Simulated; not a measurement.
Recipe of this trial structure of BaZr2O3: species swapped into a database cell of SrCu2O3 (Cmmm, No. 65), with Ba on the Sr sites and Zr on the Cu sites. Its size is a rough estimate.

```
Ba Zr O
1.0
     2.07907   -6.05765    0.00000
     2.07907    6.05765    0.00000
     0.00000    0.00000    3.70880
Ba Zr O
1 2 3
Direct
  0.00000 0.00000 0.50000
  0.66522 0.33478 0.00000
  0.33478 0.66522 0.00000
  0.17026 0.82974 0.00000
  0.82974 0.17026 0.00000
  0.50000 0.50000 0.00000
```

Computed with DFT PBE, scalar-relativistic, plane waves, PAW. Cutoff 420 eV, Gaussian smearing, Γ-centred meshes. Cell and atoms relax first on a coarse mesh, the cell is then made exact in the group found at 0.06 to 0.08 Å, and last on a converged mesh; the steps can't lower the symmetry of their start. No spin polarisation.

A guess keeps its type if space group and coordination stay and the shape of the cell changes little (axis ratios within about 15 %, angles within 6°); the volume may change.

Task: Will the relaxed cell still be of the starting type?

Result: It keeps its type. The symmetry stays Cmmm (No. 65). The volume per atom grows by 11.1 %, from 15.6 to 17.3 Å³. The shortest distance goes from 1.99 Å (Zr–O) to 2.13 Å (Zr–O). Counting neighbours within 15 % of an atom's shortest distance, the start has Ba 8, O 2/3, Zr 4 and the end Ba 8, O 2/3, Zr 4.

The last run used an 8×8×8 mesh for its 6-atom cell and Gaussian smearing of 0.10 eV. A later test with randomly moved atoms led to a structure 25 meV/atom lower, so this end is a saddle point or a shallow minimum. Another cell of the same search, in Cmcm, lies 25 meV/atom lower, so this cell isn't the stable form at this level.

In counts of neighbours, a slash parts the counts of unlike sites.

Wall-clock times, where recorded: PBE single point (6 atoms), 20 s on one thread; PBE cell relaxation (4 runs, 6 to 12 atoms), 14 s to 3 min each on 1 to 4 threads. They ran on Arm Neoverse V2. Launch command of the longest: `dft run input.yaml --threads 1 --pin off --max-ram 2560MiB --backend cpu --events-out ev --progress --plain --runs-dir out`. The times give a sense of scale, and aren't a controlled comparison. The hosts were shared, and the program was a development build.
